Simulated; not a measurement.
## Bands, cutoff and cost in G0W0 for GaP (F-43m)

How do accuracy and time trade against each other in G0W0 on GaP (F-43m)?

Method: G0W0 on PBE, plane waves, PAW.

### Step 1. The starting structure

It takes space group F-43m (No. 216, cubic). Conventional cell: a = 5.451 Å, b = 5.451 Å, c = 5.451 Å, α = 90.00°, β = 90.00°, γ = 90.00°. Ga has 4 P at 2.36 Å nearest. P has 4 Ga at 2.36 Å nearest. Farther neighbours are not listed.

The cell and positions come from the Crystallography Open Database and are kept as given unless a step says otherwise.

### Step 2. 168 empty bands, screening to 150 eV

G0W0 replaces the xc potential by the self-energy, built once from these orbitals. Only a window of levels is corrected, while the sums run over the empty bands that the input names. This step takes hard PAW files.

Input file input.yaml:

```yaml
crystal:
  lattice:
    - [0.0, 2.72525, 2.72525]
    - [2.72525, 0.0, 2.72525]
    - [2.72525, 2.72525, 0.0]
  atoms:
    - { symbol: Ga, position: [0.0, 0.0, 0.0] }
    - { symbol: P, position: [0.25, 0.25, 0.25] }
kpoints:
  mp_grid: { grid: [8, 8, 8] }
hamiltonian:
  xc: pbe
  pseudopotentials: { kind: paw, source: dft }
scf:
  occupations: { method: fixed }
gw:
  n_empty_bands: 168
  ecut_chi: 150
  qp_bands: [v2, c2]
  qp_kpoints: band_edges
  screening: { model: contour_deformation }
```

Started as:

```sh
$ dft run input.yaml --threads 3 --pin off --max-ram 92160MiB --backend cuda --events-out ev --progress --plain --runs-dir out --devices 1 --max-vram 13GiB
```

Numbers of over 12 decimals in the logs are rounded to 6 here.

Output:

```text
GPUs: using 1 of 1 available (devices: 1).
Engine: dft, x86_64-unknown-linux-gnu
Pseudopotentials: kind: paw
Pseudopotential: Ga, paw, valence charge 21, recommended cutoff 1020 eV (normal), Ga.paw
Pseudopotential: P, paw, valence charge 5, recommended cutoff 600 eV (normal), P.paw
Functional definition: PBE
  parameter kappa = 0.804
  parameter beta = 0.066725
  exchange = pbe_x(kappa = kappa, mu = beta*pi^2/3)
  correlation = pbe_c(beta = beta)
device memory: the entry about to start is reckoned to put 1.2 GiB on a device that reports 56.7 GiB free (of which the cap on the GPU budget leaves the run 13.0 GiB)
GPU FFT provider: cuFFT
GPU libraries: cuBLAS 13.8.2, cuFFT 12.4.0, cuSOLVER 12.3.4
Crystal: 2 atoms, lattice volume = 40.481 Å³
Basis set: ecut = 1020 eV, 2975 PW (Γ)
Bands: 17, of which v1, the nominal top of the filled ones, is band 13 counted from 1 (12 counted from 0)
Symmetry: 24 space group operations
Space group: F-43m (ITA 216), of the structure as read, at distance tolerance 3.4e-5 Å
k-points: 29 of 512 (time reversal used)
Non-local potential: Ga, projectors of the file, l = 0: 3, l = 1: 3, l = 2: 3, l = 3: 2
Non-local potential: P, projectors of the file, l = 0: 2, l = 1: 2, l = 2: 1
PAW form: soft (Blöchl's): semilocal exchange-correlation on the pseudo side does not see the compensation charge
PAW one-centre angular grid: Ga, 590 points (default); XC on 64 Gauss nodes
PAW one-centre angular grid: P, 110 points (default); XC on 64 Gauss nodes
Initial density: superposition of atomic densities (chi_scale 0.1, normalization cell, long waves kept (reshape's long-wave potential 0.00 eV rms))
Initial wavefunctions: pseudopotential atomic-orbital guess
GPU buffer pool allocated for 91125 grid points (all kernels)
GPU transforms: local potential and band sums: pruned to the plane-wave sphere, on 45×45×45
Functional: x = pbe(κ = 0.804, μ = 0.219515), c = pbe(β = 0.066725)
SCF iter   1: F=—  HF=-9170.672709 eV  |F-HF|=—  |Δ(HF+E_count)|=         —  Δρ=3.84e-2  dr2=6.33e-1  ethr=3.10e-3  ⟨swp⟩=5.3  Hψ=2358  notcnv=0  defer=43
preconditioner: auto → none  [insulator: Δε(μ)=1.924 eV  Ē_g=15.385 eV  n_scr=14 (ndim 8)  ℏωp=24.8 eV  f_vac=0.000  ε∞_Penn≈3.6]
SCF iter   2: F=—  HF=-9170.540745 eV  |F-HF|=—  |Δ(HF+E_count)|=   1.32e-1  Δρ=1.84e-2  dr2=8.82e-2  ethr=2.43e-3  ⟨swp⟩=2.8  Hψ=856  notcnv=0  defer=50
SCF iter   3: F=—  HF=-9170.536371 eV  |F-HF|=—  |Δ(HF+E_count)|=   4.37e-3  Δρ=7.98e-3  dr2=1.53e-2  ethr=3.39e-4  ⟨swp⟩=3.9  Hψ=877  notcnv=0  defer=51
SCF iter   4: F=—  HF=-9170.534086 eV  |F-HF|=—  |Δ(HF+E_count)|=   2.28e-3  Δρ=3.97e-3  dr2=1.92e-3  ethr=5.88e-5  ⟨swp⟩=3.1  Hψ=930  notcnv=0  defer=51
SCF iter   5: F=—  HF=-9170.533625 eV  |F-HF|=—  |Δ(HF+E_count)|=   4.61e-4  Δρ=5.23e-4  dr2=4.63e-5  ethr=7.39e-6  ⟨swp⟩=3.0  Hψ=991  notcnv=0  defer=52
SCF iter   6: F=—  HF=-9170.533659 eV  |F-HF|=—  |Δ(HF+E_count)|=   3.39e-5  Δρ=7.47e-5  dr2=8.92e-7  ethr=1.78e-7  ⟨swp⟩=2.2  Hψ=651  notcnv=0  defer=52
SCF iter   7: F=-9170.533660 eV  HF=-9170.533660 eV  |F-HF|=8.72e-9  |Δ(HF+E_count)|=   1.02e-6  Δρ=1.09e-5  dr2=2.52e-8  ethr=3.85e-10  ⟨swp⟩=8.8  Hψ=3240  notcnv=0
SCF 1 converged in 7 iterations: F = -9170.533660 eV  dr2 = 2.52e-8
  greatest PAW one-centre occupation: 0.995 electrons in one spin orbital (limit 2), on the Ga atom at site 0 (counted from 0), in its partial waves of l = 0
device memory: the entry about to start is reckoned to put 1.2 GiB (of the 1.3 GiB reckoned in all, the device holds 0.1 GiB already) on a device that reports 56.5 GiB free (of which the cap on the GPU budget leaves the run 12.9 GiB)
NSCF: frozen V_eff on 29 k-points, pencils in batches of 32, up to order 68
the band table was solved once the SCF had ended and its energy, with any forces and stress, was formed, with the checks that follow a solve (3355 applications of the Hamiltonian). They found nothing against the state; the energy, forces and stress were not computed again (output.eigenvalues in the input reference)
device memory: the entry about to start is reckoned to put 4.6 GiB on a device that reports 58.8 GiB free (of which the cap on the GPU budget leaves the run 13.0 GiB)
NSCF: frozen V_eff on 29 k-points
G₀W₀ screening: q 1/29
[... further progress lines ...]
SCF converged after 7 iterations
Free energy (F): -9170.533660 eV
Harris-Foulkes:  -9170.533660 eV  (|F-HF|=8.72e-9)
Internal energy: -9170.533660 eV  (E = F + TS)
E sigma→0 (E₀):  -9170.533660 eV
Fermi energy:    7.867803 eV
--- Per-component energies (eV) ---
  E_band       = -832.143184
  E_kinetic    = 852.895851
  E_local      = -9687.163368  (includes V_loc(G=0)·N_el)
  E_nonlocal   = 1832.844763
  E_hartree    = 3737.030853
  E_xc         = -261.928731
  E_vxc        = -270.484350  (∫ρ·V_xc dr)
  E_paw        = -2599.492882  (= ΣΔE_a)
  E_vpaw       = -1034.283083  (= ΣTr[D̂ρ^β])
  E_aug_tail   = 0.000126  (compensation charges beyond the density's cutoff)
  E_ewald      = -3044.720272
  E_smearing   = -0.000000  (= −TS)
  E_closure    = 0.000000  (closes the sum)
  Σ components = -9170.533660   (vs F -9170.533660, Δ=0.00e0)
--- Band table (eV; the first three rows and the last of 29) ---
  k-point 0: bands = [... 9 lower, -4.6251, 7.8678, 7.8678, 7.8678, 9.6995, 11.7555, 11.7555, 11.7555]
  k-point 1: bands = [... 9 lower, -4.4223, 6.2410, 7.6383, 7.6383, 10.3229, 12.1046, 12.1046, 12.3370]
  k-point 2: bands = [... 9 lower, -3.8482, 3.9941, 7.2057, 7.2057, 10.0283, 12.6100, 12.6100, 14.2175]
  k-point 28: bands = [... 9 lower, -1.5657, 1.3219, 4.2939, 4.4488, 12.5700, 12.7346, 13.9735, 14.0136]
--- G₀W₀: contour deformation, 7 samples at zero and on the imaginary axis and 2 off it, 512 q-points, 168 empty bands' worth ---
  eigenvalues of the whole cell's RPA ε∞ on this k-mesh (on a slab, of 1 + 4πα/V) = 10.5370, 10.5370, 10.5370; static W/v taken at q = 0 is 0.094904
  bands read: the sum over 181 bands ends inside a degenerate multiplet in 4 slots, whose members it reads at an even weight; the widest, k=0: bands 181 to 183 (counted from 1) at 1/3 each
  gw.qp_kpoints: band_edges: 14 of 29 stored k-points solved, in 1 pass; an edge of the gap read off the rows below is read off those points alone
    valence top: of the k-points left out ik 10 came nearest to being solved in a further pass, in band 13 (counted from 1, as in the quasiparticle table): it holds the edge there only if its correction is more favourable than any solved in that band by at least 0.703 eV; those differ by 0.109 eV
    conduction bottom: of the k-points left out ik 19 came nearest to being solved in a further pass, in band 14 (counted from 1, as in the quasiparticle table): it holds the edge there only if its correction is more favourable than any solved in that band by at least 0.534 eV; those differ by 0.331 eV
    ik  band        ε_KS         Σx   Σc(E_QP)       V_xc       Z   E_QP_lin       E_QP  E_QP is
     0    12      7.8678   -17.0666     1.0938   -15.4009  0.7667     7.2927     7.2960  root
     0    13      7.8678   -17.0666     1.0938   -15.4009  0.7667     7.2927     7.2960  root
     0    14      9.6995   -10.9331    -4.0813   -15.2633  0.7802     9.9489     9.9483  root
     0    15     11.7555    -7.4896    -4.3596   -12.0217  0.7740    11.9284    11.9280  root
     1    12      7.6383   -16.8564     1.1522   -15.1237  0.7658     7.0543     7.0578  root
     1    13      7.6383   -16.8564     1.1522   -15.1237  0.7658     7.0543     7.0578  root
     1    14     10.3229   -10.0422    -4.1198   -14.3884  0.7770    10.5499    10.5494  root
     1    15     12.1046    -7.5989    -4.4751   -12.2534  0.7688    12.2845    12.2840  root
     2    12      7.2057   -16.6406     1.3120   -14.7261  0.7634     6.5990     6.6031  root
     2    13      7.2057   -16.6406     1.3120   -14.7261  0.7634     6.5990     6.6031  root
     2    14     10.0283    -9.3094    -4.0318   -13.5340  0.7818    10.2215    10.2211  root
     2    15     12.6100    -7.4655    -4.6543   -12.3001  0.7616    12.7909    12.7903  root
     3    12      6.8706   -16.5575     1.4524   -14.4842  0.7609     6.2449     6.2497  root
     3    13      6.8706   -16.5575     1.4524   -14.4842  0.7609     6.2449     6.2497  root
     3    14      9.6731    -9.3960    -3.9162   -13.4845  0.7841     9.8456     9.8453  root
     3    15     12.6552    -7.1380    -4.6328   -11.9290  0.7633    12.8139    12.8135  root
     4    12      6.7501   -16.5375     1.5042   -14.4058  0.7600     6.1175     6.1225  root
     4    13      6.7501   -16.5375     1.5042   -14.4058  0.7600     6.1175     6.1225  root
     4    14      9.5441    -9.4654    -3.8766   -13.5083  0.7847     9.7107     9.7104  root
     4    15     12.5842    -7.0251    -4.5936   -11.7667  0.7654    12.7326    12.7322  root
     5    12      7.2208   -16.5065     1.2715   -14.6379  0.7639     6.6196     6.6236  root
     5    13      7.2208   -16.5065     1.2715   -14.6379  0.7639     6.6196     6.6236  root
     5    14     10.8458    -9.5397    -4.2224   -14.0106  0.7712    11.0951    11.0943  root
     5    15     11.3713    -8.4472    -4.1882   -12.7231  0.7783    11.4590    11.4589  root
[...]
23    12      4.6760   -15.9528     2.2641   -13.0315  0.7334     4.0087     4.0189  root
    23    13      5.9345   -16.0053     1.7681   -13.5806  0.7531     5.2711     5.2780  root
    23    14     11.3267    -9.0470    -4.3791   -13.6297  0.7686    11.5309    11.5303  root
    23    15     12.1662    -6.6422    -4.4138   -11.1021  0.7731    12.2123    12.2122  root
    28    12      4.2939   -15.8316     2.5451   -12.5975  0.7240     3.5929     3.6050  root
    28    13      4.4488   -15.1063     2.3230   -12.1052  0.7311     3.7585     3.7707  root
    28    14     12.5700    -7.2911    -4.4728   -11.7846  0.7624    12.5907    12.5907  root
    28    15     12.7346    -8.8418    -5.1497   -14.3067  0.7381    13.0522    13.0498  root
```

It took 72 s on 1 × NVIDIA H100 80GB HBM3 (shared by 6 runs) with 3 threads of AMD EPYC 7R13 (Zen 3), shared host; peak memory 1.6 GiB.

In the SCF lines HF is the Harris–Foulkes energy and dr2 the Hartree energy of the density residual, in eV; the loop may stop once dr2 is under the threshold and the program's other checks hold. Hψ counts applications of the Hamiltonian.

Numbers from this step:

```yaml
bands_summed: 181
rpa_eps_infinity_on_this_mesh_eigenvalues: 10.54, 10.54, 10.54
plane_waves_in_the_screening_matrix: 169
q_points_in_the_mesh: 512
g0w0_gap_on_the_mesh: 2.162 eV
k_of_the_valence_top: 0, 0, 0
k_of_the_conduction_bottom: 0, -0.5, -0.5
starting_gap_on_the_mesh: 1.644 eV
z_at_the_valence_top: 0.7667
z_at_the_conduction_bottom: 0.7942
least_direct_g0w0_gap_on_the_computed_points: 2.652 eV
```

The gap on the mesh goes from 1.64 eV to 2.16 eV, a correction of +0.52 eV. Between the two edge states, bare exchange in place of the xc potential would open the gap by 5.32 eV, and correlation takes back 4.81 eV.

### Step 3. 363 empty bands, screening to 250 eV

Another rung: the empty bands reach about as high as the screening cutoff, so the two stay in balance.

Edit input.yaml of step 2 so:

```diff
@@ -16,4 +16,4 @@
 gw:
-  n_empty_bands: 168
-  ecut_chi: 150
+  n_empty_bands: 363
+  ecut_chi: 250
   qp_bands: [v2, c2]
```

Output:

```text
GPUs: using 1 of 1 available (devices: 1).
[...]
GPU FFT provider: cuFFT
GPU libraries: cuBLAS 13.8.2, cuFFT 12.4.0, cuSOLVER 12.3.4
Crystal: 2 atoms, lattice volume = 40.481 Å³
Basis set: ecut = 1020 eV, 2975 PW (Γ)
Bands: 17, of which v1, the nominal top of the filled ones, is band 13 counted from 1 (12 counted from 0)
Symmetry: 24 space group operations
[...]
k-points: 29 of 512 (time reversal used)
[...]
GPU buffer pool allocated for 91125 grid points (all kernels)
[...]
SCF iter   1: F=—  HF=-9170.672709 eV  |F-HF|=—  |Δ(HF+E_count)|=         —  Δρ=3.84e-2  dr2=6.33e-1  ethr=3.10e-3  ⟨swp⟩=5.3  Hψ=2358  notcnv=0  defer=43
[...]
SCF iter   7: F=-9170.533660 eV  HF=-9170.533660 eV  |F-HF|=8.72e-9  |Δ(HF+E_count)|=   1.02e-6  Δρ=1.09e-5  dr2=2.52e-8  ethr=3.85e-10  ⟨swp⟩=8.8  Hψ=3240  notcnv=0
SCF 1 converged in 7 iterations: F = -9170.533660 eV  dr2 = 2.52e-8
[...]
NSCF: frozen V_eff on 29 k-points, pencils in batches of 32, up to order 68
[...]
NSCF: frozen V_eff on 29 k-points
G₀W₀ screening: q 1/29
[... further progress lines ...]
SCF converged after 7 iterations
Free energy (F): -9170.533660 eV
[...]
Internal energy: -9170.533660 eV  (E = F + TS)
E sigma→0 (E₀):  -9170.533660 eV
Fermi energy:    7.867803 eV
[...]
--- Band table (eV; the first three rows and the last of 29) ---
  k-point 0: bands = [... 9 lower, -4.6251, 7.8678, 7.8678, 7.8678, 9.6995, 11.7555, 11.7555, 11.7555]
  k-point 1: bands = [... 9 lower, -4.4223, 6.2410, 7.6383, 7.6383, 10.3229, 12.1046, 12.1046, 12.3370]
  k-point 2: bands = [... 9 lower, -3.8482, 3.9941, 7.2057, 7.2057, 10.0283, 12.6100, 12.6100, 14.2175]
  k-point 28: bands = [... 9 lower, -1.5657, 1.3219, 4.2939, 4.4488, 12.5700, 12.7346, 13.9735, 14.0136]
[...]
0    12      7.8678   -17.0666     0.9980   -15.4009  0.7663     7.1957     7.2002  root
     0    13      7.8678   -17.0666     0.9980   -15.4009  0.7663     7.1957     7.2002  root
     0    14      9.6995   -10.9331    -4.2065   -15.2633  0.7800     9.8232     9.8231  root
     0    15     11.7555    -7.4896    -4.4350   -12.0217  0.7739    11.8527    11.8526  root
     1    12      7.6383   -16.8564     1.0584   -15.1237  0.7655     6.9592     6.9640  root
     1    13      7.6383   -16.8564     1.0584   -15.1237  0.7655     6.9592     6.9640  root
     1    14     10.3229   -10.0422    -4.2312   -14.3884  0.7769    10.4381    10.4379  root
     1    15     12.1046    -7.5989    -4.5521   -12.2534  0.7687    12.2072    12.2070  root
[...]
28    12      4.2939   -15.8316     2.4831   -12.5975  0.7237     3.5287     3.5430  root
    28    13      4.4488   -15.1063     2.2578   -12.1052  0.7312     3.6908     3.7056  root
    28    14     12.5700    -7.2911    -4.5350   -11.7846  0.7623    12.5285    12.5285  root
    28    15     12.7346    -8.8418    -5.2564   -14.3067  0.7382    12.9442    12.9431  root
```

Elapsed: 2.2 min, on 1 × NVIDIA H100 80GB HBM3 (shared by 6 runs) with 3 threads; peak memory 2.4 GiB.

Numbers from this step:

```yaml
bands_summed: 376
rpa_eps_infinity_on_this_mesh_eigenvalues: 10.54, 10.54, 10.54
plane_waves_in_the_screening_matrix: 339
q_points_in_the_mesh: 512
g0w0_gap_on_the_mesh: 2.212 eV
k_of_the_valence_top: 0, 0, 0
k_of_the_conduction_bottom: 0, -0.5, -0.5
starting_gap_on_the_mesh: 1.644 eV
z_at_the_valence_top: 0.7663
z_at_the_conduction_bottom: 0.7941
least_direct_g0w0_gap_on_the_computed_points: 2.623 eV
```

Against the run with 8×8×8 mesh, 168 empty bands, screening to 150 eV, hard PAW files, the gap moves by +0.05 eV.

### Step 4. 680 empty bands, screening to 380 eV

Edit input.yaml of step 3 so:

```diff
@@ -16,4 +16,4 @@
 gw:
-  n_empty_bands: 363
-  ecut_chi: 250
+  n_empty_bands: 680
+  ecut_chi: 380
   qp_bands: [v2, c2]
```

Output:

```text
GPUs: using 1 of 1 available (devices: 1).
[...]
GPU FFT provider: cuFFT
GPU libraries: cuBLAS 13.8.2, cuFFT 12.4.0, cuSOLVER 12.3.4
Crystal: 2 atoms, lattice volume = 40.481 Å³
Basis set: ecut = 1020 eV, 2975 PW (Γ)
Bands: 17, of which v1, the nominal top of the filled ones, is band 13 counted from 1 (12 counted from 0)
Symmetry: 24 space group operations
[...]
k-points: 29 of 512 (time reversal used)
[...]
1    15     12.1046    -7.5989    -4.5782   -12.2534  0.7686    12.1810    12.1809  root
[...]
28    12      4.2939   -15.8316     2.4586   -12.5975  0.7237     3.5029     3.5185  root
    28    13      4.4488   -15.1063     2.2346   -12.1052  0.7310     3.6666     3.6823  root
    28    14     12.5700    -7.2911    -4.5624   -11.7846  0.7622    12.5012    12.5011  root
    28    15     12.7346    -8.8418    -5.2973   -14.3067  0.7380    12.9028    12.9022  root
[key lines of the parts left out:]
SCF converged after 7 iterations
Free energy (F): -9170.533660 eV
Fermi energy:    7.867803 eV
```

Elapsed: 5.6 min, on 1 × NVIDIA H100 80GB HBM3 (shared by 6 runs) with 3 threads; peak memory 4.8 GiB.

This step gave:

```
bands summed                                 : 693
RPA ε∞ on this mesh (eigenvalues)            : 10.54, 10.54, 10.54
plane waves in the screening matrix          : 701
G0W0 gap on the mesh                         : 2.233 eV
k of the valence top                         : 0, 0, 0
k of the conduction bottom                   : 0, -0.5, -0.5
starting gap on the mesh                     : 1.644 eV
least direct G0W0 gap on the computed points : 2.618 eV
```

Against the run with 8×8×8 mesh, 363 empty bands, screening to 250 eV, hard PAW files, the gap moves by +0.02 eV.

[end of part 1 of 2]

[Paths, hosts, dates, memory and timing lines, banners, echoed tables and standing remarks are left out of the program output.]

[Logs are printed without paths, hosts, clocks, repeated set-up lines and the standing remarks that a program may print on its own settings, such as how far it seeks lower states.]

[Runs of the session that timed out or met a known fault of the program may be left out.]

[Cells called generated may have been cut or substituted from an entry of the Crystallography Open Database or the Materials Project.]

[Hosts, paths, dates, database ids (printed as entryN), source tags and the programs' standing remarks are cut or masked in the printed files.]
